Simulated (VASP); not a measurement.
The system is HgO.

```
Hg O
1.0
     4.27755    0.00000    0.00000
    -2.13877    3.70446    0.00000
     0.00000    0.00000    4.96639
Hg O
2 2
Direct
  0.00000 0.00000 0.00000
  0.00000 0.00000 0.50000
  0.33333 0.66667 0.00000
  0.66667 0.33333 0.00000
```

The cell was built by a generator and needn't be a form met in nature.

```yaml
Program: VASP 6.6.1
Task: relaxation of cell and atoms
Functional: PBE
Potentials_or_basis: VASP PAW PBE potentials, release 64 (Hg, O)
Cutoff: 600 eV
k_mesh: 7 × 7 × 6
Occupations: gaussian, width 0.05 eV
Spin: no spin polarisation
```

At the start: pressure 4.4 GPa; volume 19.67 Å³/atom.

Problem. Where does the relaxation end?

Solution. Over 9 steps the energy falls by 321.4 meV/atom and the volume is 21.04 Å³/atom (+6.9 %); space group P6/mmm (No. 191, to 0.05 Å).

The path:
| step | energy change (eV) | largest force (eV/Å) | pressure (GPa) | volume (Å³) |
| --- | --- | --- | --- | --- |
| 1 | 0.0000 | 0.0000 | 4.43 | 78.70 |
| 2 | -1.1285 | 0.0000 | -2.21 | 83.95 |
| 3 | -1.2091 | 0.0000 | -2.13 | 84.86 |
| 4 | -1.2770 | 0.0000 | -1.26 | 86.42 |
| 5 | -1.2766 | 0.0000 | -1.37 | 86.29 |
| 6 | -1.2829 | 0.0000 | 0.59 | 83.79 |
| 7 | -1.2849 | 0.0000 | -0.08 | 84.59 |
| 8 | -1.2854 | 0.0000 | -0.05 | 84.40 |
| 9 | -1.2858 | 0.0000 | 0.00 | 84.14 |

Final structure:
```yaml
crystal:
  lattice:
    - [3.95367, 0.00000, 0.00000]
    - [-1.97683, 3.42398, 0.00000]
    - [0.00000, 0.00000, 6.21571]
  atoms:
    - { symbol: Hg, position: [0.00000, 0.00000, 0.00000] }
    - { symbol: Hg, position: [0.00000, 0.00000, 0.50000] }
    - { symbol: O, position: [0.33333, 0.66667, 0.00000] }
    - { symbol: O, position: [0.66667, 0.33333, 0.00000] }
```

Time and hardware: the PBE cell relaxation behind this (4 atoms in its input) took 6.2 min (wall time) on one MPI rank of Intel Xeon Platinum 8259CL (Skylake/Cascade Lake). Launch command: `mpirun -np 1 vasp_std > vasp.out`. The host was shared with other jobs, which can slow a run.
